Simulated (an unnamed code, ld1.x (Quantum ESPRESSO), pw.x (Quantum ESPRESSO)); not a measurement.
## rubidium (Rb): does the TM potential hold in the solid?

- Element: Rb (Z = 37)
- Generator: ld1.x (Quantum ESPRESSO) 7.5
- Type: norm-conserving Troullier–Martins (Kleinman–Bylander form)
- Functional: PBE
- Relativity: scalar-relativistic
- Frozen core: [Kr]
- Valence charge: 1
- Reference configuration: 4d0 5s0.75 5p0 (charge +0.25)
- Partial waves: 5p (bound, empty): rc 3.80 bohr; 4d (bound, empty): rc 4.20 bohr; 5s (bound): rc 3.50 bohr
- Local potential: the s channel
- Core correction: a·sin(br)/r model core, default radius (core density twice the valence density)

Atomic tests: cutoffs needed: 6 Ry and 6 Ry (the cutoffs (Ry, on a coarse ladder) from which the occupation-weighted sum of valence levels, in a spherical-Bessel basis at the reference potential, stays within 10 and 1 mRy of its value at 400 Ry); ghost test: no extra level below or beside the all-electron valence levels (p, d, s, f tested) (spherical-Bessel basis up to 400 Ry, 20 bohr box); largest excitation error: +6.1 meV (all-electron minus pseudo) for 4d1 5s0 5p0, out of 5 test configurations.

Crystal test: fcc Rb in pw.x 7.5, no spin, 8³ k-points, Fermi–Dirac smearing 0.01 Ry, cutoffs 50/200 Ry. The reference is all-electron LAPW (unnamed code) with the same functional, mesh and smearing; V0 and B0 come from Birch–Murnaghan fits to the pressures at five volumes. Errors are pseudo minus all-electron; Δ is the rms difference of the E(V) curves that follow from these fits, minima aligned, over ±6 % about the mean V0. Mesh and smearing are coarse, so the numbers serve the comparison and aren't converged zero-temperature values; the lattice is a test structure that the element need not adopt.

All-electron: a0 = 7.166 Å (V0 = 91.99 Å³/atom), B0 = 2.7 GPa.

Task: How far does the potential miss the all-electron equation of state?

Result: mean pressure error (GPa): -0.05; a0 (Å): 7.121; a0 error (%): -0.63; B0 error (%): +1.1; Δ (meV/atom): 1.0. This is a poor potential for the solid.

| V (Å³/atom) | P all-electron (GPa) | P pseudo (GPa) |
| --- | --- | --- |
| 87.503 | 0.15 | 0.09 |
| 89.805 | 0.07 | 0.01 |
| 92.108 | -0.00 | -0.05 |
| 94.411 | -0.07 | -0.11 |
| 96.713 | -0.12 | -0.16 |

Task: At the middle volume, how do free energy and pressure move when the wave cutoff is lowered (ecutrho kept at four times it)?

Result:

```tsv
cutoff (Ry)	shift of F (meV/atom)	shift of P (GPa)
22	+0.2	+0.00
30	+0.1	+0.00
40	+0.0	+0.00
```

The run at the middle volume (29 k-points, 6 iterations) took about 11 s on one core of a shared host (Neoverse-V1, 64 threads, 503 GiB, load 44).
